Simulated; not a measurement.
MgGeP₂, ordered on the zincblende lattice (I-42d) with 8 atoms a cell at its r2SCAN geometry, run at 3 levels of theory. (Calculated; non-magnetic; the phase may be known or hypothetical.)

The PBE+SOC input:
```yaml
crystal:
  lattice:
    - [-2.8805777249, 2.8805777249, 5.3149367816]
    - [2.8805777249, -2.8805777249, 5.3149367816]
    - [2.8805777249, 2.8805777249, -5.3149367816]
  atoms:
    - { symbol: Mg, position: [0.0, 0.0, 0.0] }
    - { symbol: P, position: [0.375, 0.4053507634, 0.5303507634] }
    - { symbol: Mg, position: [0.75, 0.25, 0.5] }
    - { symbol: P, position: [0.1553507634, 0.625, 0.0303507634] }
    - { symbol: Ge, position: [0.5, 0.5, 0.0] }
    - { symbol: P, position: [0.875, 0.8446492366, 0.4696492366] }
    - { symbol: Ge, position: [0.25, 0.75, 0.5] }
    - { symbol: P, position: [0.5946492366, 0.125, -0.0303507634] }
kpoints:
  mp_grid: { grid: [6, 6, 6] }
  band_path:
    path:
      - [0.0, 0.0, 0.0]
      - [0.0, 0.0, 0.5]
      - [0.25, 0.25, 0.25]
      - [0.0, 0.5, 0.0]
      - [0.5, 0.5, -0.5]
      - [0.3234349829, 0.6765650171, -0.3234349829]
      - [-0.3234349829, 0.3234349829, 0.3234349829]
      - [-0.1468699659, 0.1468699659, 0.5]
      - [0.5, 0.5, -0.1468699659]
    npoints: 1
hamiltonian:
  xc: pbe
scf:
  occupations: { method: fixed }
  n_extra_bands: 12
magnetization:
  noncollinear: true
  spin_orbit: true
output:
  forces: true
  stress: true
  eigenvalues: true
```

Main results, then, where recorded, the levels near the gap in eV from the Fermi energy (columns number the bands from 0), one row a point of the path (Γ, X, P, N, M, S, S₀, R, G):
```
Crystal: 8 atoms, lattice volume = 176.408 Å³
Symmetry: 8 space group operations + 8 with time reversal
Magnetic group: BNS 122.334 (UNI 994)
```
```
Basis set: ecut = 420 eV, 3489 PW (Γ)
Bands: 80, of which v1, the nominal top of the filled ones, is band 68 counted from 1 (67 counted from 0)
k-points: 30 of 216 (time reversal used)
Free energy (F): -15463.195160 eV
Fermi energy:    5.738387 eV
--- Forces (eV/Å), atoms counted from 1 ---
  atom   1  Mg      0.00000      0.00000      0.00000
  atom   2  P     -0.15185      0.00000      0.00000
  atom   3  Mg      0.00000      0.00000      0.00000
  atom   4  P       0.00000    -0.15185      0.00000
  atom   5  Ge      0.00000      0.00000      0.00000
  atom   6  P       0.15185      0.00000      0.00000
  atom   7  Ge      0.00000      0.00000      0.00000
  atom   8  P       0.00000      0.15185      0.00000
--- Stress (GPa, compression-positive) ---
        1.766416       0.000000       0.000000
        0.000000       1.766416       0.000000
        0.000000       0.000000       1.601278
  P = ⅓ Tr σ = 1.7114 GPa (17.114 kbar)
```
```tsv
band_62	band_63	band_64	band_65	band_66	band_67	band_68	band_69	band_70	band_71	band_72	band_73
-0.240	-0.240	-0.190	-0.190	0.000	0.000	1.476	1.476	1.784	1.784	2.166	2.166
-0.920	-0.920	-0.484	-0.484	-0.480	-0.480	1.682	1.682	1.690	1.690	3.431	3.431
-0.837	-0.826	-0.825	-0.813	-0.813	-0.800	2.026	2.030	2.030	2.042	3.237	3.250
-1.160	-1.160	-0.943	-0.943	-0.604	-0.604	2.534	2.534	2.562	2.562	3.309	3.309
-1.812	-1.812	-0.767	-0.767	-0.767	-0.767	1.555	1.555	1.555	1.555	1.924	1.924
-1.373	-1.363	-0.876	-0.861	-0.382	-0.378	1.719	1.728	2.636	2.638	2.709	2.712
-1.373	-1.363	-0.876	-0.861	-0.382	-0.378	1.719	1.728	2.636	2.638	2.709	2.712
-1.020	-1.020	-0.649	-0.649	-0.637	-0.637	2.000	2.000	2.010	2.010	3.563	3.563
-1.020	-1.020	-0.649	-0.649	-0.637	-0.637	2.000	2.000	2.010	2.010	3.563	3.563
```

With PBE+SOC the gap is 1.48 eV and direct, at Γ.

Q: In the first input these blocks are replaced (the band path and keys that only write files left aside):
```yaml
hamiltonian:
  xc: r2scan
scf:
  occupations: { method: fixed }
  n_extra_bands: 6
```
(magnetization left out)
What comes out?

A:
```
Basis set: ecut = 500 eV, 4491 PW (Γ)
Bands: 40, of which v1, the nominal top of the filled ones, is band 34 counted from 1 (33 counted from 0)
k-points: 30 of 216 (time reversal used)
Free energy (F): -15498.495329 eV
Fermi energy:    5.557917 eV
--- Forces (eV/Å), atoms counted from 1 ---
  atom   1  Mg      0.00000      0.00000      0.00000
  atom   2  P       0.00127      0.00000      0.00000
  atom   3  Mg      0.00000      0.00000      0.00000
  atom   4  P       0.00000      0.00127      0.00000
  atom   5  Ge      0.00000      0.00000      0.00000
  atom   6  P     -0.00127      0.00000      0.00000
  atom   7  Ge      0.00000      0.00000      0.00000
  atom   8  P       0.00000    -0.00127      0.00000
--- Stress (GPa, compression-positive) ---
        0.041017       0.000000       0.000000
        0.000000       0.041017       0.000000
        0.000000       0.000000      -0.025754
  P = ⅓ Tr σ = 0.0188 GPa (0.188 kbar)
```
```tsv
band_31	band_32	band_33	band_34	band_35	band_36
-0.216	-0.216	0.000	1.742	2.282	2.509
-0.958	-0.503	-0.503	2.023	2.023	3.836
-0.857	-0.841	-0.841	2.338	2.338	3.660
-1.190	-0.963	-0.620	2.856	2.868	3.618
-1.880	-0.799	-0.799	1.828	1.828	2.218
-1.401	-0.890	-0.396	1.991	2.961	3.043
-1.401	-0.890	-0.396	1.991	2.961	3.043
-1.062	-0.653	-0.653	2.337	2.337	3.934
-1.062	-0.653	-0.653	2.337	2.337	3.934
```
The r2SCAN gap is direct at Γ: 1.74 eV. The mean stress is close to zero (0.02 GPa).

PBE0. Against the first input these blocks differ (the band path and keys that only write files left aside):
```yaml
kpoints:
  mp_grid: { grid: [4, 4, 4] }
hamiltonian:
  xc: pbe0
scf:
  occupations: { method: fixed }
  n_extra_bands: 6
```
(magnetization left out)

```
Basis set: ecut = 420 eV, 3489 PW (Γ)
Bands: 40, of which v1, the nominal top of the filled ones, is band 34 counted from 1 (33 counted from 0)
k-points: 13 of 64 (time reversal used)
Exchange kernel: α = 0.2500, full range, Wigner–Seitz truncation, v(0) = 17416.1083 eV·Å³, q-mesh 4×4×4
hybrid outer 1: dexx = +3.685e-2 eV, tail = 1.57e-4 eV
hybrid outer 2: dexx = +6.534e-6 eV, tail = 8.99e-8 eV, Δε = 3.30e-3 eV, ΔF = 3.61e-3 eV/Å
hybrid outer 3: dexx = +7.535e-10 eV, tail = 6.91e-10 eV, Δε = 7.07e-5 eV, ΔF = 9.65e-6 eV/Å
Free energy (F): -15468.448476 eV
Fermi energy:    4.948773 eV
--- Forces (eV/Å), atoms counted from 1 ---
  atom   1  Mg      0.00000      0.00000      0.00000
  atom   2  P       0.03279      0.00000      0.00000
  atom   3  Mg      0.00000      0.00000      0.00000
  atom   4  P       0.00000      0.03279      0.00000
  atom   5  Ge      0.00000      0.00000      0.00000
  atom   6  P     -0.03279      0.00000      0.00000
  atom   7  Ge      0.00000      0.00000      0.00000
  atom   8  P       0.00000    -0.03279      0.00000
--- Stress (GPa, compression-positive) ---
       -0.232960       0.000000       0.000000
        0.000000      -0.232960       0.000000
        0.000000       0.000000      -0.257075
  P = ⅓ Tr σ = -0.2410 GPa (-2.410 kbar)
```
```tsv
band_31	band_32	band_33	band_34	band_35	band_36
-0.235	-0.235	0.000	2.774	3.309	3.623
-1.058	-0.584	-0.584	3.124	3.124	4.973
-0.964	-0.937	-0.937	3.477	3.477	4.760
-1.324	-1.035	-0.719	4.065	4.086	4.841
-1.988	-0.925	-0.925	2.963	2.963	3.250
-1.567	-0.956	-0.476	3.110	4.096	4.290
-1.567	-0.956	-0.476	3.110	4.096	4.290
-1.158	-0.746	-0.746	3.462	3.462	5.131
-1.158	-0.746	-0.746	3.462	3.462	5.131
```

With PBE0 the gap is 2.77 eV and direct, at Γ. The mean stress, -0.2 GPa, is small, and the program warns that its thresholds are loose for a hybrid's stress.

Small level splittings and stresses of the hybrids carry the error of their coarser meshes.

Totals of different functionals, or with and without spin-orbit coupling, can't be compared.

Only the levels marked +SOC include spin-orbit coupling.

The meshes of the hybrids are coarse, so their gaps aren't converged to the digits shown.
